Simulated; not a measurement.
Method: DFT PBE, scalar-relativistic, plane waves, PAW. All cells share a 420 eV cutoff and Γ-centred k meshes spaced about 0.3 Å⁻¹ or finer (0.25 for metals, 2π included). No spin polarisation.

All energies are static (0 K, no zero-point motion).

Two relaxed structures of CsSrCd3As3:

A.

```xyz
16
Lattice="4.5801 0.0000 0.0000 -2.2901 3.9665 0.0000 0.0000 0.0000 27.0731" Properties=species:S:1:pos:R:3 pbc="T T T"
Cs    0.0000    0.0000   17.6734
Cs    0.0000    0.0000    9.3997
Sr    0.0000    0.0000   23.4312
Sr    0.0000    0.0000    3.6419
Cd    0.0000    2.6443   20.9722
Cd    2.2901    1.3222    6.1009
Cd    2.2901    1.3222   26.0742
Cd    0.0000    2.6443    0.9989
Cd    2.2901    1.3222   12.5288
Cd    0.0000    2.6443   14.5443
As    2.2901    1.3222   21.3314
As    0.0000    2.6443    5.7417
As    0.0000    2.6443   25.2244
As    2.2901    1.3222    1.8487
As    0.0000    2.6443   11.7099
As    2.2901    1.3222   15.3633
```

B.

```xyz
16
Lattice="4.5810 0.0000 0.0000 -2.2905 3.9673 0.0000 0.0000 0.0000 26.7054" Properties=species:S:1:pos:R:3 pbc="T T T"
Cs    0.0000    0.0000    7.9600
Cs    0.0000    0.0000   21.3126
Sr    0.0000    0.0000    0.1564
Sr    0.0000    0.0000   13.5091
Cd    0.0000    2.6448   24.5052
Cd    0.0000    2.6448    4.8743
Cd    2.2905    1.3224    2.7698
Cd    2.2905    1.3224   11.1525
Cd    2.2905    1.3224   18.2270
Cd    0.0000    2.6448   16.1225
As    2.2905    1.3224   24.4590
As    2.2905    1.3224    5.4961
As    0.0000    2.6448    1.7635
As    0.0000    2.6448   11.1063
As    0.0000    2.6448   18.8488
As    2.2905    1.3224   15.1162
```

Question: Which would you expect to be lower, and how large is the difference?

Answer: B is lower, by 37 meV/atom. A has space group P-3m1 (No. 164), 30.7 Å³/atom and no gap on its mesh; B has space group P6_3mc (No. 186), 30.3 Å³/atom and no gap. Counting As atoms around Cd, Cs and Sr (those within 1.25 times the shortest such distance or 1.15 times the sum of covalent radii, 1.27 where that leaves under three; a plus sign parts nearer from farther groups; a slash parts the counts of unlike sites), A has Cs 3, Sr 6, Cd 3/4 and B has Cs 3+3, Sr 3+3, Cd 3/3+1/4. In A, Cs has 3 As at 3.51 Å and 6 Cd at 4.10–4.23 Å; Sr has 6 As at 3.20–3.38 Å and 6 Cd at 3.61–3.74 Å; around Cd on its first site lie 3 As at 2.67 Å, 3 Sr at 3.61 Å and 3 Cs at 4.23 Å; around As on its first site lie 3 Cd at 2.67 Å and 3 Sr at 3.38 Å; 4 more sites not described. In B, around Cs lie 3 As at 3.61 Å, 6 Cd at 4.06–4.15 Å and 3 As at 4.11 Å; Sr is surrounded by 3 As at 3.09 Å, 6 Cd at 3.54–3.72 Å and 3 As at 3.57 Å; Cd on its first site is surrounded by 3 As at 2.65 Å, 3 Sr at 3.54 Å, 1 As at 3.96 Å and 3 Cs at 4.15 Å; As on its first site has 3 Cd at 2.65 Å, 3 Sr at 3.57 Å and 3 Cs at 4.11 Å; 4 more sites not described. Both come from trial cells of a structure search.

The zero gap of P6_3mc may come from the functional, which often closes small gaps, or the cell may be a true semimetal. Cells relaxed within their symmetry can be saddle points.

Of two of the runs behind this (PBE cell relaxation; inputs of 16 atoms), the shorter took 6.7 min of wall time and the longer 16 min, on 4 threads of Arm Neoverse N1. Launch command: `dft run input.yaml --threads 4 --pin off --max-ram 10240MiB --backend cpu --events-out ev --progress --plain --runs-dir out`. The hosts were shared, and the program was a development build.
